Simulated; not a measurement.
Level of theory: DFT PBE, scalar-relativistic, plane waves, PAW, and for the lanthanide a 4f-in-core norm-conserving potential. All cells share a 690 eV cutoff and Γ-centred k meshes spaced at most about 0.3 Å⁻¹ (about 0.25 or finer for metals, 2π included). No spin polarisation.

All energies are static (0 K, no zero-point motion).

Question: Order these relaxed structures of SmSb by energy, lowest first, with the energy over the lowest of them.
A.

Space group Fm-3m (No. 225). a = 6.305 Å, b = 6.305 Å, c = 6.305 Å, α = 90.00°, β = 90.00°, γ = 90.00°
```tsv
atom	site	symmetry	x	y	z
Sm	4b	m-3m	0.5000	0.0000	0.0000
Sb	4a	m-3m	0.0000	0.0000	0.0000
```

B.

Space group P6_3/mmc (No. 194). a = 4.419 Å, b = 4.419 Å, c = 7.674 Å, α = 90.00°, β = 90.00°, γ = 120.00°
```tsv
atom	site	symmetry	x	y	z
Sm	2a	-3m.	0.0000	0.0000	0.0000
Sb	2c	-6m2	0.3333	0.6667	0.2500
```

C.

Space group Cmcm (No. 63). a = 4.199 Å, b = 11.883 Å, c = 4.772 Å, α = 90.00°, β = 90.00°, γ = 90.00°
| atom | site | symmetry | x | y | z |
| --- | --- | --- | --- | --- | --- |
| Sm | 4c | m2m | 0.5000 | 0.8760 | 0.2500 |
| Sb | 4c | m2m | 0.5000 | 0.6135 | 0.2500 |

D.

Space group P6_3/mmc (No. 194). a = 4.442 Å, b = 4.442 Å, c = 14.969 Å, α = 90.00°, β = 90.00°, γ = 120.00°
```
atom  site  symmetry       x       y       z
  Sm    4f       3m. 0.3333  0.6667  0.3783
  Sb    2d      -6m2  0.6667  0.3333  0.2500
  Sb    2a      -3m. 0.0000  0.0000  0.5000
```

Answer: A (0 meV/atom), D (56 meV/atom), B (108 meV/atom), C (150 meV/atom). Forms: A rock salt type, Fm-3m; D P6_3/mmc; B nickel arsenide type, P6_3/mmc; C Cmcm. Counting Sb atoms around Sm (those within 1.25 times the shortest such distance or 1.15 times the sum of covalent radii, 1.27 where that leaves under three; a plus sign parts nearer from farther groups): A has Sm 6; D has Sm 6; B has Sm 6; C has Sm 5+2. Origin: A, reached from a cell as deposited in COD, among other starts; B, C and D, invented.

Spin–orbit coupling, which can matter for Sb, is left out. Cells relaxed within their symmetry can be saddle points. Some structure types and database cells were kept out of the candidates from the start, so a known form may be missing.

The lanthanide is trivalent by construction, without f bands, f moments or other valences.
